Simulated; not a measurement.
## Band table of MgO (zincblende type)

```
CELL_PARAMETERS angstrom
0.00000 2.23568 2.23568
2.23568 0.00000 2.23568
2.23568 2.23568 0.00000
ATOMIC_POSITIONS crystal
Mg 0.00000 0.00000 0.00000
O 0.25000 0.25000 0.25000
```

The cell comes from a relaxation on PAW files under the same functional, begun from a prototype that needn't be the stable phase.

All numbers are r²SCAN results (scalar-relativistic) from the program, with a Γ-centred 16×16×16 k mesh, Fermi–Dirac smearing of 0.1 eV, no spin polarisation. Methods: LAPW: all electrons, basis error target 1 meV/atom.

This run: volume at 0.94 of the series' base cell.

Path points, in fractions of the reciprocal vectors: Γ (0.000, 0.000, 0.000), X (-0.500, -0.500, 0.000), U (-0.375, -0.375, 0.250), K (-0.375, 0.000, 0.375), L (0.000, 0.000, 0.500), W (-0.500, -0.250, 0.250). The distance column jumps between branches of the path. Levels in eV from the valence-band top; bands 6 to 10, counted from the lowest band of the run. The gap is 4.71 eV, the pressure 8.70 GPa.

```
# k(1/Å) point b6 b7 b8 b9 b10
0.000 Γ -17.02 0.00 0.00 0.00 4.71
0.176 - -16.98 -0.21 -0.03 -0.03 5.02
0.351 - -16.88 -0.71 -0.12 -0.12 5.76
0.527 - -16.72 -1.27 -0.25 -0.25 6.64
0.703 - -16.53 -1.78 -0.40 -0.40 7.37
0.878 - -16.34 -2.17 -0.54 -0.54 7.68
1.054 - -16.18 -2.44 -0.66 -0.66 7.54
1.230 - -16.07 -2.59 -0.74 -0.74 7.26
1.405 X -16.03 -2.64 -0.77 -0.77 7.13
1.467 - -16.03 -2.63 -0.79 -0.76 7.16
1.529 - -16.03 -2.61 -0.85 -0.75 7.23
1.592 - -16.03 -2.57 -0.94 -0.74 7.35
1.654 - -16.03 -2.52 -1.06 -0.71 7.51
1.716 - -16.03 -2.46 -1.21 -0.68 7.70
1.778 - -16.03 -2.38 -1.36 -0.65 7.92
1.840 - -16.04 -2.29 -1.52 -0.61 8.16
1.902 U -16.04 -2.19 -1.68 -0.57 8.42
2.763 K -16.04 -2.19 -1.68 -0.57 8.42
2.949 - -16.09 -2.15 -1.79 -0.42 9.18
3.135 - -16.18 -2.37 -1.40 -0.28 9.50
3.321 - -16.33 -2.34 -0.99 -0.15 8.93
3.508 - -16.51 -2.05 -0.63 -0.07 7.95
3.694 - -16.70 -1.54 -0.35 -0.02 6.89
3.880 - -16.86 -0.88 -0.15 0.00 5.87
4.067 - -16.98 -0.27 -0.04 0.00 5.05
4.253 Γ -17.02 0.00 0.00 0.00 4.71
4.405 - -16.99 -0.20 -0.01 -0.01 4.94
4.557 - -16.91 -0.68 -0.03 -0.03 5.53
4.709 - -16.79 -1.28 -0.06 -0.06 6.30
4.861 - -16.65 -1.88 -0.09 -0.09 7.14
5.014 - -16.50 -2.41 -0.13 -0.13 7.98
5.166 - -16.38 -2.82 -0.16 -0.16 8.81
5.318 - -16.29 -3.08 -0.18 -0.18 9.60
5.470 L -16.26 -3.17 -0.19 -0.19 10.11
5.594 - -16.25 -3.14 -0.26 -0.20 10.16
5.718 - -16.22 -3.04 -0.45 -0.24 10.21
5.843 - -16.19 -2.88 -0.73 -0.32 10.00
5.967 - -16.14 -2.67 -1.04 -0.43 9.63
6.091 - -16.10 -2.42 -1.33 -0.58 9.25
6.215 - -16.06 -2.16 -1.55 -0.77 8.93
6.339 - -16.03 -1.95 -1.67 -0.97 8.73
6.464 W -16.02 -1.90 -1.65 -1.07 8.65
6.551 - -16.02 -1.99 -1.56 -1.06 8.58
6.639 - -16.02 -2.14 -1.39 -1.03 8.39
6.727 - -16.03 -2.28 -1.23 -0.98 8.12
6.815 - -16.03 -2.41 -1.07 -0.93 7.82
6.903 - -16.03 -2.51 -0.95 -0.87 7.55
6.991 - -16.03 -2.58 -0.85 -0.81 7.33
7.078 - -16.03 -2.63 -0.79 -0.78 7.18
7.166 X -16.03 -2.64 -0.77 -0.77 7.13
```

The run behind this (2 atoms in its input) needed 38 s of wall time on one thread of Arm Neoverse V1, with a peak memory of 0.4 GiB. Launch command: `dft run input.yaml --threads 1 --pin off --max-ram 2048MiB --backend cpu --events-out ev --progress --plain --runs-dir out`. The host was shared with other jobs. The program was a development build.
